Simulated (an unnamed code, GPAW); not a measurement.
CsSrBr$_{3}$: GLLB-SC, run from Python

These are simulated results from GPAW 26.7.0, not measurements. The cell was built from a prototype and was relaxed with r2SCAN in plane waves (unnamed code). It may be hypothetical. All runs are without spin polarisation.

The symmetry is Pm-3m (No. 221, cubic); conventional cell a = 5.964 Å, 42.43 Å³ an atom. Cs has 12 Br at 4.22 Å; Sr has 6 Br at 2.98 Å; Br has 2 Sr at 2.98 Å and 4 Cs at 4.22 Å.

GLLB-SC is a model potential. Its fundamental gap is the Kohn-Sham gap plus a derivative discontinuity, which the script evaluates at the band edges among the listed k points. Its total energy isn't variational and serves nothing here.

The script, run.py:

```python
import json
from ase import Atoms
from gpaw import GPAW, PW, FermiDirac

atoms = Atoms(['Cs', 'Sr', 'Br', 'Br', 'Br'],
              cell=[[5.96416709, 0.0, 0.0], [0.0, 5.96416709, 0.0], [0.0, 0.0, 5.96416709]],
              scaled_positions=[[0.0, 0.0, 0.0], [0.5, 0.5, 0.5], [0.5, 0.5, 0.0], [0.5, 0.0, 0.5], [0.0, 0.5, 0.5]],
              pbc=True)
calc = GPAW(mode=PW(400), xc='GLLBSC', kpts={'size': (4, 4, 4), 'gamma': True},
            occupations=FermiDirac(0.02), maxiter=100, legacy_gpaw=True, txt='gpaw.txt')
atoms.calc = calc
res = {'energy': atoms.get_potential_energy(force_consistent=True)}
res['electrons'] = calc.get_number_of_electrons()
res['k'] = calc.get_ibz_k_points().tolist()
res['levels'] = [calc.get_eigenvalues(kpt=i).tolist() for i in range(len(res['k']))]
points = [[0.0, 0.0, 0.0], [0.0, 0.5, 0.0], [0.5, 0.5, 0.0], [0.5, 0.5, 0.5]]
bands = calc.fixed_density(kpts=points, symmetry='off', nbands=round(res['electrons']) // 2 + 6, convergence={'bands': -2}, txt='bands.txt')
res['points'] = [bands.get_eigenvalues(kpt=i).tolist() for i in range(len(points))]
homo, lumo = bands.get_homo_lumo()
potential = calc.hamiltonian.xc.response.calculate_discontinuity_potential(homo, lumo)
res['discontinuity'] = bands.hamiltonian.xc.response.calculate_discontinuity(potential)
json.dump(res, open('results.json', 'w'))
print('free energy (eV):', round(res['energy'], 5))
```

Command: `python run.py`.

The log gpaw.txt, trimmed of paths, versions and times, then the last line on the terminal. An iter line gives the energy in eV and the logarithms of the changes of orbitals (plane waves alone) and density (c: converged):

```
___ ___ ___ _ _ _
 |   |   |_  | | | |

 | | | | | . | | | |

 |__ |  _|___|_____|  26.7.0
 |___|_|

Input parameters:
  kpts: {gamma: True,
         size: (4, 4, 4)}
  maxiter: 100
  mode: {ecut: 400.0,
         name: pw}
  occupations: {fixmagmom: False,
                name: fermi-dirac,
                width: 0.02}
  xc: GLLBSC

System changes: positions, numbers, cell, pbc, initial_charges, initial_magmoms

Initialize ...

species:
  Cs:
    name:    Caesium
    Z:       55.0
    valence: 9
    core:    46
    charge:  0.0  # [|e|]
    compensation charges:
      type: gauss
      rc: 0.33  # [Å]
      lmax: 2
    cutoffs:
      filter: 2.06  # [Å]
      core: 2.51  # [Å]
    projectors
    | kind |    occ | energy [eV] | rcut [Å] |

    |------|--------|-------------|----------|

    |   5s |  2.000 |     -26.300 |    1.164 |

    |   6s |  1.000 |      -2.756 |    1.164 |

    |   5p |  6.000 |     -13.212 |    1.058 |

    |    p |        |      13.999 |    1.058 |

    |    d |        |       0.000 |    1.058 |

    Using partial waves for Cs as LCAO basis

  Sr:
    name:    Strontium
    Z:       38.0
    valence: 10
    core:    28
    charge:  0.0  # [|e|]
    compensation charges:
      type: gauss
      rc: 0.40  # [Å]
      lmax: 2
    cutoffs:
      filter: 2.39  # [Å]
      core: 1.82  # [Å]
    projectors
    | kind |    occ | energy [eV] | rcut [Å] |

    |------|--------|-------------|----------|

    |   4s |  2.000 |     -40.757 |    1.291 |

    |   5s |  2.000 |      -5.012 |    1.291 |

    |   4p |  6.000 |     -22.709 |    1.291 |

    |    p |        |       4.502 |    1.291 |

    |    d |        |       0.000 |    1.254 |

    Using partial waves for Sr as LCAO basis

  Br:
    name:    Bromine
    Z:       35.0
    valence: 7
    core:    28
    charge:  0.0  # [|e|]
    compensation charges:
      type: gauss
      rc: 0.35  # [Å]
      lmax: 2
    cutoffs:
      filter: 1.98  # [Å]
      core: 2.38  # [Å]
    projectors
    | kind |    occ | energy [eV] | rcut [Å] |

    |------|--------|-------------|----------|

    |   4s |  2.000 |     -23.401 |    1.111 |

    |   4p |  5.000 |     -11.410 |    1.111 |

    |    s |        |       3.810 |    1.111 |

    |    p |        |      15.801 |    1.111 |

    |    d |        |       0.000 |    1.111 |

    Using partial waves for Br as LCAO basis

Reference energy: -510723.201525  # eV

Spin-paired calculation

Convergence criteria:
 Maximum [total energy] change in last 3 cyles: 0.0005 eV / valence electron
 Maximum integral of absolute [dens]ity change: 0.0001 electrons / valence electron
 Maximum integral of absolute [eigenst]ate change: 4e-08 eV^2 / valence electron
 Maximum number of scf [iter]ations: 100
 (Square brackets indicate name in SCF output, whereas a 'c' in
 the SCF output indicates the quantity has converged.)

Symmetries present (total): 48

  ( 1  0  0)  ( 1  0  0)  ( 1  0  0)  ( 1  0  0)  ( 1  0  0)  ( 1  0  0)
  ( 0  1  0)  ( 0  1  0)  ( 0  0  1)  ( 0  0  1)  ( 0  0 -1)  ( 0  0 -1)
  ( 0  0  1)  ( 0  0 -1)  ( 0  1  0)  ( 0 -1  0)  ( 0  1  0)  ( 0 -1  0)

  ( 1  0  0)  ( 1  0  0)  ( 0  1  0)  ( 0  1  0)  ( 0  1  0)  ( 0  1  0)
[... 24 lines left out ...]
  ( 0  0  1)  ( 0  0  1)  ( 0  0 -1)  ( 0  0 -1)  ( 0 -1  0)  ( 0 -1  0)
  ( 0  1  0)  ( 0 -1  0)  ( 0  1  0)  ( 0 -1  0)  ( 0  0  1)  ( 0  0 -1)

64 k-points: 4 x 4 x 4 Monkhorst-Pack grid + [1/8,1/8,1/8]
10 k-points in the irreducible part of the Brillouin zone
       k-points in crystal coordinates                weights
   0:     0.00000000    0.00000000    0.00000000          1/64
   1:     0.25000000    0.00000000    0.00000000          6/64
   2:     0.25000000    0.25000000    0.00000000         12/64
   3:     0.25000000    0.25000000    0.25000000          8/64
   4:     0.50000000    0.00000000    0.00000000          3/64
   5:     0.50000000    0.25000000    0.00000000         12/64
   6:     0.50000000    0.25000000    0.25000000         12/64
   7:     0.50000000    0.50000000    0.00000000          3/64
   8:     0.50000000    0.50000000    0.25000000          6/64
   9:     0.50000000    0.50000000    0.50000000          1/64

Wave functions: Plane wave expansion
  Cutoff energy: 400.000 eV
  Number of coefficients (min, max): 3824, 3900
  Pulay-stress correction: 0.000000 eV/Ang^3 (de/decut=0.000000)
  Using FFTW library
  ScaLapack parameters: grid=1x1, blocksize=None
  Wavefunction extrapolation:
    Improved wavefunction reuse through dual PAW basis

Occupation numbers: Fermi-Dirac:
  width: 0.0200  # eV

Eigensolver
   Davidson(niter=2)

Densities:
  Coarse grid: 28*28*28 grid
  Fine grid: 56*56*56 grid
  Total Charge: 0.000000

Density mixing:
  Method: separate
  Backend: msr1
  Linear mixing parameter: 0.05
  old densities: 10
  Width of damping distribution: 1.1
  Damping of long wavelength oscillations: 20

Hamiltonian:
  XC and Coulomb potentials evaluated on a 56*56*56 grid
  Using the GLLBSC Exchange-Correlation functional
  External potential:
    NoExternalPotential

XC parameters: GLLBSC functional being used consists of
  -----------------------------------------------------------------------
  | Weight | Module     | Description                                   |

  -----------------------------------------------------------------------
  |  1.000 | SCREENING  | GGA_X_PBE_SOL with 2 nearest neighbor stencil |

  |  1.000 | RESPONSE   | eps=0.0500 eV                                 |

  |  1.000 | XC         | GGA_C_PBE_SOL with 2 nearest neighbor stencil |

  -----------------------------------------------------------------------

Total number of cores used: 1

Number of atoms: 5
Number of atomic orbitals: 22
Number of bands in calculation: 22
Number of valence electrons: 40
Bands to converge: occupied

... initialized

Initializing position-dependent things.

Density initialized from atomic densities
Creating initial wave functions:
  22 bands from LCAO basis set

     .--------------.
    /|              |

   / |              |

  /  |              |

 *   |              |

 | Br|     Sr       |

 |   |              |

 |   .---Br---------.
 |  /              /
 | /       Br     /
 |/              /
 Cs-------------*
Positions:
   0 Cs     0.000000    0.000000    0.000000    ( 0.0000,  0.0000,  0.0000)
   1 Sr     2.982084    2.982084    2.982084    ( 0.0000,  0.0000,  0.0000)
   2 Br     2.982084    2.982084    0.000000    ( 0.0000,  0.0000,  0.0000)
   3 Br     2.982084    0.000000    2.982084    ( 0.0000,  0.0000,  0.0000)
   4 Br     0.000000    2.982084    2.982084    ( 0.0000,  0.0000,  0.0000)

Unit cell:
           periodic     x           y           z      points  spacing
  1. axis:    yes    5.964167    0.000000    0.000000    28     0.2130
  2. axis:    yes    0.000000    5.964167    0.000000    28     0.2130
  3. axis:    yes    0.000000    0.000000    5.964167    28     0.2130

  Lengths:   5.964167   5.964167   5.964167
  Angles:   90.000000  90.000000  90.000000

Effective grid spacing dv^(1/3) = 0.2130

iter:   1   -21.483207
iter:   2   -20.134717   -1.11  -1.26
iter:   3   -19.119990   -1.35  -1.21
iter:   4   -18.753168   -2.15  -1.32
iter:   5   -19.028339   -2.34  -1.23
iter:   6   -18.579323   -2.41  -1.53
iter:   7   -18.369379   -2.83  -1.80
iter:   8   -18.366852   -4.41  -2.19
iter:   9   -18.351674c  -5.12  -2.37
iter:  10   -18.344728   -5.53  -2.43
iter:  11   -18.344990c  -4.88  -2.47
iter:  12   -18.339696c  -5.30  -2.97
iter:  13   -18.341156c  -6.28  -3.78
iter:  14   -18.340468c  -7.30  -4.21c
iter:  15   -18.339822c  -7.50c -4.47c

Converged after 15 iterations.

Energy contributions relative to reference atoms: (reference = -510723.201525)

Kinetic:        +55.755247
Potential:      -50.406030
External:        +0.000000
XC:             -23.458072
Entropy (-ST):   -0.000000
Local:           -0.230968
SIC:             +0.000000
--------------------------
Free energy:    -18.339822
Extrapolated:   -18.339822

GLLBSC response reference energy: -1.75018 eV (from HOMO)

Showing only first 2 kpts
 Kpt  Band  Eigenvalues  Occupancy
  0    18     -1.89168    2.00000
  0    19     -1.89168    2.00000
  0    20      3.73413    0.00000
  0    21      6.39498    0.00000

  1    18     -1.95174    2.00000
  1    19     -1.95174    2.00000
  1    20      4.30492    0.00000
  1    21      5.47021    0.00000

Fermi level: -0.40468

Gap: 5.484 eV
Transition (v -> c):
  (s=0, k=9, n=19, [0.50, 0.50, 0.50]) -> (s=0, k=0, n=20, [0.00, 0.00, 0.00])
Direct/indirect transitions are different
Direct gap: 5.626 eV
Transition at: (s=0, k=0, n=19, [0.00, 0.00, 0.00])

free energy (eV): -18.33982
```

The gap in the log is over the mesh alone; results.json adds the listed points. GLLB-SC gives a gap of 8.09 eV (5.484 eV Kohn-Sham over the listed points plus 2.605 eV discontinuity). On the same cell, plane-wave PBE (unnamed code, 4×4×4 k points and the special points) gives a gap of 4.25 eV and r2SCAN a gap of 4.93 eV; on shared hosts these took about 5 and 13 core-seconds on the 5-atom cell. Spin-orbit coupling, left out in all these runs, can cut or reorder the gap by tenths of an eV, up to about 1 eV with Pb or Bi.

Spin-orbit coupling is left out.
